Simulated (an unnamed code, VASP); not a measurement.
## SnS in VASP and in the unnamed code

```
Sn S
1.0
     3.66318    0.00000    0.00000
     0.00000    3.66318    0.00000
     0.00000    0.00000    3.66318
Sn S
1 1
Direct
  0.00000 0.00000 0.00000
  0.50000 0.50000 0.50000
```

The cell was built by a generator and needn't be a form met in nature.

Alike in both runs: task band structure; functional LDA; k mesh 7 × 7 × 7; occupations fermi-dirac, width 0.05 eV; no spin polarisation.

```csv
,VASP,unnamed code
version,VASP 6.6.1,unnamed code
potentials or method,"VASP PAW LDA potentials, release 64 (Sn_d, S)",unnamed-code PAW
plane-wave cutoff (eV),520,420
valence electrons in the cell,20,20
```

```tsv
	VASP	unnamed code	unnamed code less VASP
gap on the k mesh at the Fermi level (eV)	none	none	-
pressure (GPa)	-8.9	-8.8	+0.04
```

A gap of «none» marks a metal or a gap that the smearing closes.

Caveats: spin-orbit coupling is left out, which moves the levels of the heavy elements; the PAW data sets come from PBE, with cores solved anew for the run's functional, which leaves a small shift of forces and pressure (unnamed code).

How long it took:

- unnamed code: 1.6 s of wall time on 2 threads of an Arm Neoverse V1, started by `dft run input.yaml --threads 2 --pin off --max-ram 5632MiB --backend cpu --events-out ev --progress --plain --runs-dir out`.

Each run was timed once on a shared host, so it is rough. A run may also have computed things that aren't shown. The unnamed code was a development build.
